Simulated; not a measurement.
Levels of theory for Al4SbP3 (ordering on wurtzite)

All numbers come from an electronic-structure code. (Calculated; non-magnetic; the phase may be known or hypothetical.)

Structure: Al4SbP3 as one 8-atom ordering (Pm) on the wurtzite lattice, at its r2SCAN minimum. Space group Pm (No. 6), monoclinic; conventional cell a = 6.552 Å, b = 3.982 Å, c = 6.906 Å, β = 90.0°, 22.52 Å³ an atom. P is surrounded by 4 Al at 2.40–2.43 Å; P is surrounded by 4 Al at 2.37–2.41 Å; P is surrounded by 4 Al at 2.34–2.42 Å; Sb is surrounded by 4 Al at 2.58–2.63 Å; Al is surrounded by 3 P at 2.39–2.40 Å and 1 Sb at 2.60 Å; Al is surrounded by 2 P at 2.34–2.37 Å and 2 Sb at 2.58 Å; Al is surrounded by 4 P at 2.41–2.43 Å; Al is surrounded by 3 P at 2.41–2.42 Å and 1 Sb at 2.63 Å.

```
P Sb Al
1.0
     6.55201    0.00000    0.00153
     0.00000    3.98232    0.00000
     0.00163    0.00000    6.90582
P Sb Al
3 1 4
Cartesian
  -0.0211 0.0000 2.2481
  0.0064 1.9912 5.8037
  3.2665 1.9912 1.1758
  3.3139 0.0000 4.5824
  2.3768 0.0000 2.1523
  2.3723 1.9912 5.9165
  5.6838 1.9912 1.1502
  5.9398 0.0000 4.5998
```

Band edges at fixed r2SCAN geometry:

| level | k mesh | gap (eV) | kind | edges | least direct gap (eV) | rough cost |
| --- | --- | --- | --- | --- | --- | --- |
| PBE | 4×6×4 | 0.78 | indirect | Γ → D | 0.87 | 50 core-seconds |
| PBE+SOC | 4×6×4 | 0.75 | indirect | Γ → D | 0.83 | 3 core-minutes |
| r2SCAN | 4×6×4 | 1.07 | indirect | Γ → D | 1.16 | 60 core-seconds |
| HSE06 | 2×4×2 | 1.39 | indirect | Γ → D | 1.49 | 4 core-minutes |
| PBE0 | 2×4×2 | 2.07 | indirect | Γ → D | 2.17 | 4 core-minutes |

PBE, PBE+SOC: smearing of 0.02 eV; the others have fixed occupations.
Wave cutoffs: 420 eV, 500 eV (r2SCAN).
Costs come from shared machines and give only the order; PBE's includes the band path. The runs had 4 threads of Arm Neoverse V1, on a shared host.

HSE06 gives an indirect gap of 1.39 eV, from Γ to D; the least direct gap is 1.49 eV at Γ. Spin-orbit coupling changes the PBE gap by -0.032 eV, to 0.75 eV.

r2SCAN covers 48 % of the step from PBE to HSE06, while HSE06 needs about 4 times r2SCAN's rough cost (on a coarser mesh). Spin-orbit coupling moves the least or the direct gap by up to 0.03 eV, so it can be left out where a tenth of an eV counts. All these functionals give a gap of the same kind, indirect.

Only the levels marked +SOC include spin-orbit coupling.
